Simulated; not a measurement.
All numbers below come from DFT PBE, scalar-relativistic, plane waves, PAW. Settings: cutoff 420 eV, Γ-centred meshes spaced at most about 0.3 Å⁻¹, and about 0.25 Å⁻¹ or finer for metals (2π included), Gaussian smearing. Spin is collinear in cells that carry moments; the others ran without spin or lost their moments.

All energies are static (0 K, no zero-point motion).

Two forms of KVF3 were relaxed alike.

1. (no moments)

```cif
data_structure
_symmetry_space_group_name_H-M 'Pm-3m'
_symmetry_Int_Tables_number 221
_cell_length_a 4.1094
_cell_length_b 4.1094
_cell_length_c 4.1094
_cell_angle_alpha 90.000
_cell_angle_beta 90.000
_cell_angle_gamma 90.000
_cell_volume 69.39
loop_
_atom_site_label
_atom_site_type_symbol
_atom_site_symmetry_multiplicity
_atom_site_Wyckoff_symbol
_atom_site_fract_x
_atom_site_fract_y
_atom_site_fract_z
_atom_site_occupancy
K1 K 1 b 0.50000 0.50000 0.50000 1
V1 V 1 a 0.00000 0.00000 0.00000 1
F1 F 3 d 0.50000 0.00000 0.00000 1
```

2. (parallel moments up to 2.2 μB)

```cif
data_structure
_symmetry_space_group_name_H-M 'Pm-3m'
_symmetry_Int_Tables_number 221
_cell_length_a 4.1816
_cell_length_b 4.1816
_cell_length_c 4.1816
_cell_angle_alpha 90.000
_cell_angle_beta 90.000
_cell_angle_gamma 90.000
_cell_volume 73.12
loop_
_atom_site_label
_atom_site_type_symbol
_atom_site_symmetry_multiplicity
_atom_site_Wyckoff_symbol
_atom_site_fract_x
_atom_site_fract_y
_atom_site_fract_z
_atom_site_occupancy
K1 K 1 a 0.00000 0.00000 0.00000 1
V1 V 1 b 0.50000 0.50000 0.50000 1
F1 F 3 c 0.00000 0.50000 0.50000 1
```

**Question.** Which magnetic state is lower, and by how much?

**Answer.** Cell 2 is lower, by 0.31 eV/atom. The two are one arrangement of atoms in two magnetic states, so this is the energy between those states, with the strain that each brings. Cell 1 has the cubic perovskite type, space group Pm-3m (No. 221), 13.9 Å³/atom and no gap on its mesh; cell 2 has the cubic perovskite type, space group Pm-3m (No. 221), 14.6 Å³/atom and a gap of 0.80 eV. The lower one is the more open, so pressure narrows the difference. Origin: cell 1, invented; cell 2, reached from a cell as deposited in COD, among other starts. The lowest form computed is the arrangement of cell 1 with opposed moments near 2.2 μB (P4/mbm), 0.32 eV/atom below it.

Kohn–Sham gaps at this level usually fall short of measured ones. In such compounds of V a zero gap at this level may well be an artefact, since no Hubbard U is applied. In Pm-3m at 13.9 Å³/atom an odd number of electrons in the primitive cell allows no gap without spin; a larger cell or a magnetic state could open one. The magnetic state reached may not be the lowest.
